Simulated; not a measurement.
Method: DFT PBE, scalar-relativistic, plane waves, PAW, and for the lanthanide a 4f-in-core norm-conserving potential. Settings: cutoff 690 eV, Γ-centred meshes spaced at most about 0.3 Å⁻¹ (2π included), Gaussian smearing. No spin polarisation.

All energies are static (0 K, no zero-point motion).

**Question.** Which of these relaxed structures of RbHoBr4 is the lowest in energy?
A.

```xyz
6
Lattice="5.2521 0.0000 0.0000 -2.6261 4.5485 0.0000 0.0000 0.0000 8.1293" Properties=species:S:1:pos:R:3 pbc="T T T"
Rb    0.0000    0.0000    0.0000
Ho    0.0000    0.0000    4.0646
Br    0.0000    3.0323    5.7145
Br    0.0000    3.0323    2.4148
Br    2.6261    1.5162    5.7145
Br    2.6261    1.5162    2.4148
```

B.

```xyz
6
Lattice="5.3707 0.0000 0.0000 -2.6854 4.6512 0.0000 0.0000 0.0000 11.6967" Properties=species:S:1:pos:R:3 pbc="T T T"
Rb    0.0000    0.0000    0.0000
Ho    0.0000    0.0000    5.8483
Br    0.0000    0.0000    8.6080
Br    0.0000    0.0000    3.0887
Br    0.0000    3.1008    5.8483
Br    2.6854    1.5504    5.8483
```

C.

```xyz
6
Lattice="5.0119 0.0000 0.0000 0.0000 5.0119 0.0000 0.0000 0.0000 8.2179" Properties=species:S:1:pos:R:3 pbc="T T T"
Rb    2.5059    2.5059    4.1089
Ho    0.0000    0.0000    0.0000
Br    2.5059    0.0000    6.5361
Br    0.0000    2.5059    1.6817
Br    2.5059    0.0000    1.6817
Br    0.0000    2.5059    6.5361
```

**Answer.** C. The next of these, B, lies 188 meV/atom higher. Forms: C P4/mmm; B P6/mmm; A P6/mmm. Counting Br atoms around Ho and Rb (those within 1.25 times the shortest such distance or 1.15 times the sum of covalent radii, 1.27 where that leaves under three; a plus sign parts nearer from farther groups): C has Rb 8, Ho 8; B has Rb 2, Ho 2+6; A has Rb 12, Ho 12. All come from invented guesses. The lowest form computed isn't among them: it has space group P4/mmm (No. 123), 46.2 Å³/atom and lies 43 meV/atom below the best shown.

Cells relaxed within their symmetry can be saddle points. Some candidate types were left out of the draw beforehand, so a known form may be missing.

The lanthanide is trivalent by construction, without f bands, f moments or other valences.
